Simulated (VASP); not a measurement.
# CaO in VASP: work function with PBE+D3(BJ)

Aim: the work function of CaO with PBE+D3(BJ).

Program: VASP 6.6.1. These are calculated values, not measurements. Logs are shortened: lines on timing, memory, paths and dates and some standing lists are left out, and cuts for length are marked.

### Step 1. Starting point

The cell holds a slab with vacuum, 16 atoms: a = 3.387 Å, b = 4.791 Å, c = 25.856 Å, α = 90.00°, β = 90.00°, γ = 90.00°.

The cell was built by a generator and needn't be a form met in nature.

### Step 2. Work function, PBE+D3(BJ)

Contents of INCAR:

```
SYSTEM = CaO
PREC     = Accurate       ! precision mode
ENCUT    = 520            ! plane-wave cutoff, eV
EDIFF    = 1E-6           ! SCF threshold, eV
ISMEAR   = 0              ! smearing method
SIGMA    = 0.03           ! smearing width, eV
LREAL    = .False.        ! projectors in reciprocal space
LASPH    = .True.         ! aspherical terms in the spheres
NELM     = 60             ! most SCF steps
ALGO     = Normal         ! electronic algorithm
ISIF     = 2              ! what is computed and relaxed
LWAVE    = .False.        ! write WAVECAR
LCHARG   = .True.         ! write CHGCAR
LDIPOL   = .True.       
IDIPOL   = 3            
DIPOL    = 0.5 0.5 0.500
GGA      = PE             ! functional
IVDW     = 12             ! dispersion correction
LVHAR    = .True.       
LVACPOTAV= .True.       
KPAR     = 4
```

Contents of KPOINTS:

```
Automatic mesh
0
Gamma
  8 6 1
  0 0 0
```

Contents of POSCAR:

```
CaO                                     
1.0
    3.3874091600      0.0000000000      0.0000000000
    0.0000000000      4.7905200000      0.0000000000
    0.0000000000      0.0000000000     25.8559356800
  Ca              O             
     8     8
Direct
     0.0000000000000000    0.0000000000000000    0.2735536059766998
     0.5000000000000000    0.5000000000000000    0.3331038786804958
     0.0000000000000000    0.0000000000000000    0.4022214246893041
     0.5000000000000000    0.5000000000000000    0.4667236920553745
     0.0000000000000000    0.0000000000000000    0.5332763079446257
     0.5000000000000000    0.5000000000000000    0.5977785753106958
     0.0000000000000000    0.0000000000000000    0.6668961213195042
     0.5000000000000000    0.5000000000000000    0.7264463940232999
     0.0000000000000000    0.5000000000000000    0.2746449768967685
     0.5000000000000000    0.0000000000000000    0.3322503869914110
     0.0000000000000000    0.5000000000000000    0.4030035773162319
     0.5000000000000000    0.0000000000000000    0.4659944003231866
     0.0000000000000000    0.5000000000000000    0.5340055996768134
     0.5000000000000000    0.0000000000000000    0.5969964226837680
     0.0000000000000000    0.5000000000000000    0.6677496130085890
     0.5000000000000000    0.0000000000000000    0.7253550231032316
```

Potentials or basis: VASP PAW PBE potentials, release 64 (Ca_sv, O).

Launch:

```sh
$ cat potpaw_PBE.64/Ca_sv/POTCAR potpaw_PBE.64/O/POTCAR > POTCAR
$ mpirun -np 4 vasp_std > vasp.out
```

OUTCAR:

```text
SYSTEM = CaO
   PREC = Accurate
   ENCUT = 520
   EDIFF = 1E-6
   ISMEAR = 0
   LREAL = .False.
   LASPH = .True.
   NELM = 60
   ISIF = 2
   GGA = PE
   IVDW = 12
 IVDW          = 12

 ion  position               nearest neighbor table
   1  0.000  0.000  0.274-  10 2.27  10 2.27   9 2.40   9 2.40
   2  0.500  0.500  0.333-   9 2.27   9 2.27  10 2.40  10 2.40  11 2.48  11 2.48
   3  0.000  0.000  0.402-  12 2.36  12 2.36  11 2.40  11 2.40  10 2.48  10 2.48
   4  0.500  0.500  0.467-  11 2.36  11 2.36  12 2.40  12 2.40  13 2.43  13 2.43
   5  0.000  0.000  0.533-  14 2.36  14 2.36  13 2.40  13 2.40  12 2.43  12 2.43
   6  0.500  0.500  0.598-  13 2.36  13 2.36  14 2.40  14 2.40  15 2.48  15 2.48
   7  0.000  0.000  0.667-  16 2.27  16 2.27  15 2.40  15 2.40  14 2.48  14 2.48
   8  0.500  0.500  0.726-  15 2.27  15 2.27  16 2.40  16 2.40
   9  0.000  0.500  0.275-   2 2.27   2 2.27   1 2.40   1 2.40
  10  0.500  0.000  0.332-   1 2.27   1 2.27   2 2.40   2 2.40   3 2.48   3 2.48
  11  0.000  0.500  0.403-   4 2.36   4 2.36   3 2.40   3 2.40   2 2.48   2 2.48
  12  0.500  0.000  0.466-   3 2.36   3 2.36   4 2.40   4 2.40   5 2.43   5 2.43
  13  0.000  0.500  0.534-   6 2.36   6 2.36   5 2.40   5 2.40   4 2.43   4 2.43
  14  0.500  0.000  0.597-   5 2.36   5 2.36   6 2.40   6 2.40   7 2.48   7 2.48
  15  0.000  0.500  0.668-   8 2.27   8 2.27   7 2.40   7 2.40   6 2.48   6 2.48
  16  0.500  0.000  0.725-   7 2.27   7 2.27   8 2.40   8 2.40

  LATTYP: Found a simple orthorhombic cell.
 ALAT       =     3.3874091600
 B/A-ratio  =     1.4142135696
 C/A-ratio  =     7.6329532273

  Lattice vectors:

 A1 = (   3.3874091600,   0.0000000000,   0.0000000000)
 A2 = (   0.0000000000,   4.7905200000,   0.0000000000)
 A3 = (   0.0000000000,   0.0000000000,  25.8559356800)

Analysis of symmetry for initial positions (statically):
=====================================================================
 Subroutine PRICEL returns:
 Original cell was already a primitive cell.

 Routine SETGRP: Setting up the symmetry group for a
 simple orthorhombic supercell.

 Subroutine GETGRP returns: Found  8 space group operations
 (whereof  4 operations were pure point group operations)
 out of a pool of  8 trial point group operations.

The static configuration has the point symmetry C_2v.
 The point group associated with its full space group is D_2h.

Analysis of symmetry for dynamics (positions and initial velocities):
=====================================================================
 Subroutine PRICEL returns:
 Original cell was already a primitive cell.

[... 144 lines left out ...]
   EMIN   =  10.00;   EMAX   =-10.00  energy-range for DOS
   EFERMI =   0.00;   METHOD = LEGACY
   ISMEAR =     0;   SIGMA  =   0.03  broadening in eV -4-tet -1-fermi 0-gaus
   EFERMI_NEDOS =   21; number of points for ismear=-14 and -15
   IALGO  =     38    algorithm
   IMIX   =      4    mixing-type and parameters
     AMIX     =   0.40;   BMIX     =  1.00
     AMIX_MAG =   1.60;   BMIX_MAG =  1.00
  volume/ion in A,a.u.               =      26.22       176.96
  Fermi-wavevector in a.u.,A,eV,Ry     =   1.102067  2.082604 16.524976  1.214551
  Thomas-Fermi vector in A             =   2.238504
   LORBIT       =      0    0 simple, 1 ext, 2 COOP (PROOUT), +10 PAW based schemes
   GGA     = PE    functional components
   LHFCALC =     F    Hartree Fock is set to
   AEXX    =    0.0000 exact exchange contribution
   IVDW    =    12    specifies the selected vdW correction
   LEPSILON=     F    determine dielectric tensor
   LRPA    =     F    only Hartree local field effects (RPA)
 non-spin polarized calculation
 Gauss-broadening in eV      SIGMA  =   0.03
  energy-cutoff  :      520.00
  volume of cell :      419.58
 maximum number of plane-waves:     11366
 NGX is ok and might be reduce to    28
   NGX = 13   NGY = 17   NGZ = 97

 dipolmoment           0.000000      0.000000      0.000000 electrons x Angstroem

 number of electron     127.9999963 magnetization

 dipolmoment           0.000000      0.000000     -0.000000 electrons x Angstroem

 Free energy of the ion-electron system (eV)
  ---------------------------------------------------
  ext. energy  EPLUGINS =         0.00000000
  ---------------------------------------------------
  free energy    TOTEN  =       -99.40151432 eV

  energy without entropy =      -99.40151432  energy(sigma->0) =      -99.40151432

 E-fermi :   0.0020     XC(G=0):  -6.1137

 val. band max:       -0.1489624294   @ k =   0.0000   0.0000   0.0000
 cond. band min:       2.0647175503   @ k =   0.0000   0.0000   0.0000
 fundamental gap:      2.2136799798
 Fermi energy:         0.0019903562

 k-point     1 :       0.0000    0.0000    0.0000
  band No.  band energies     occupation
      1     -39.3032      2.00000
      2     -39.3031      2.00000
      3     -38.5035      2.00000
      4     -38.4974      2.00000
      5     -38.2565      2.00000
      6     -38.1962      2.00000
[... 1569 lines left out ...]
     75       5.9201      0.00000
     76       5.9206      0.00000

------------------------ aborting loop because EDIFF is reached ----------------------------------------

 Edisp (eV)   -3.61995

 E8    (eV) :    -1.6552

  FORCE on cell =-STRESS in cart. coord.  units (eV):
  Direction    XX          YY          ZZ          XY          YZ          ZX
  --------------------------------------------------------------------------------------
  -------------------------------------------------------------------------------------
  Total       5.00895    -7.61636    -0.50987     0.00000     0.00000     0.00000
  in kB      19.12699   -29.08356    -1.94696     0.00000     0.00000     0.00000
  external pressure =       -3.97 kB  Pullay stress =        0.00 kB

 VOLUME and BASIS-vectors are now :
 -----------------------------------------------------------------------------
  energy-cutoff  :      520.00
  volume of cell :      419.58
      direct lattice vectors                 reciprocal lattice vectors
     3.387409160  0.000000000  0.000000000     0.295210868  0.000000000  0.000000000
     0.000000000  4.790520000  0.000000000     0.000000000  0.208745606  0.000000000
     0.000000000  0.000000000 25.855935680     0.000000000  0.000000000  0.038675839

 POSITION                                       TOTAL-FORCE (eV/Angst)
 -----------------------------------------------------------------------------------
      0.00000      0.00000      7.07298         0.000000      0.000000      0.001186
      1.69370      2.39526      8.61271         0.000000      0.000000      0.005124
      0.00000      0.00000     10.39981         0.000000      0.000000      0.002840
      1.69370      2.39526     12.06758         0.000000      0.000000     -0.009024
      0.00000      0.00000     13.78836         0.000000      0.000000      0.009024
      1.69370      2.39526     15.45612         0.000000      0.000000     -0.002840
[... 8 lines left out ...]
      0.00000      2.39526     17.26529         0.000000      0.000000     -0.008994
      1.69370      0.00000     18.75473         0.000000      0.000000     -0.008319
 -----------------------------------------------------------------------------------
    total drift:                                0.000000      0.000000     -0.000000

  FREE ENERGIE OF THE ION-ELECTRON SYSTEM (eV)
  ---------------------------------------------------
  free  energy   TOTEN  =      -103.0214614861 eV

  energy  without entropy=     -103.0214614861  energy(sigma->0) =     -103.02146149

 vacuum level on the upper side and lower side of the slab         3.473         3.473
```

OSZICAR:

```text
N       E                     dE             d eps       ncg     rms          rms(c)
DAV:   1     0.153693921240E+04    0.15369E+04   -0.65635E+04  3280   0.158E+03
DAV:   2     0.413890531367E+02   -0.14956E+04   -0.14608E+04  3828   0.481E+02
DAV:   3    -0.106354252197E+03   -0.14774E+03   -0.14688E+03  3940   0.138E+02
[... 17 lines left out ...]
DAV:  21    -0.994014566922E+02   -0.14196E-03   -0.18417E-05  2816   0.747E-03    0.154E-03
DAV:  22    -0.994015079282E+02   -0.51236E-04   -0.62489E-06  2436   0.437E-03    0.819E-04
DAV:  23    -0.994015123133E+02   -0.43851E-05   -0.38243E-07  2216   0.228E-03    0.469E-04
DAV:  24    -0.994015138699E+02   -0.15565E-05   -0.19994E-07  1996   0.145E-03    0.572E-04
DAV:  25    -0.994015143189E+02   -0.44900E-06   -0.87104E-08  2092   0.101E-03
   1 F= -.10302146E+03 E0= -.10302146E+03  d E =-.357985E-14
```

Wall time 3.9 min (4 MPI ranks of Intel Xeon 6975P-C (Granite Rapids), shared host); peak memory 0.72 GiB.

Results:

```yaml
Free_energy: -103.0215 eV
Largest_force: 0.009 eV/Å
Band_gap_on_the_k_mesh: 2.21 eV, direct
Dispersion_energy_per_atom: -0.226 eV
Ionisation_potential_of_the_upper_face: 3.62 eV
```

Forces on the atoms (eV/Å):
```
Ca   0.000  0.000  0.001
Ca   0.000  0.000  0.005
Ca   0.000  0.000  0.003
Ca   0.000  0.000 -0.009
Ca   0.000  0.000  0.009
Ca   0.000  0.000 -0.003
Ca   0.000  0.000 -0.005
Ca   0.000  0.000 -0.001
O    0.000  0.000  0.008
O    0.000  0.000  0.009
O    0.000  0.000  0.000
O    0.000  0.000  0.003
O    0.000  0.000 -0.003
O    0.000  0.000  0.000
O    0.000  0.000 -0.009
O    0.000  0.000 -0.008
```

Levels at points of the mesh, in eV from the valence-band top:
| k point | band 62 | band 63 | band 64 | band 65 | band 66 | band 67 |
| --- | --- | --- | --- | --- | --- | --- |
| (0.00, 0.00, 0.00) | -0.40 | -0.01 | 0.00 | 2.21 | 2.26 | 3.30 |
| (0.50, 0.00, 0.00) | -0.45 | -0.29 | -0.29 | 3.24 | 3.24 | 3.81 |
| (0.00, 0.50, 0.00) | -0.64 | -0.15 | -0.15 | 2.95 | 2.95 | 4.00 |
| (0.50, 0.50, 0.00) | -0.92 | -0.50 | -0.50 | 4.08 | 4.08 | 5.47 |
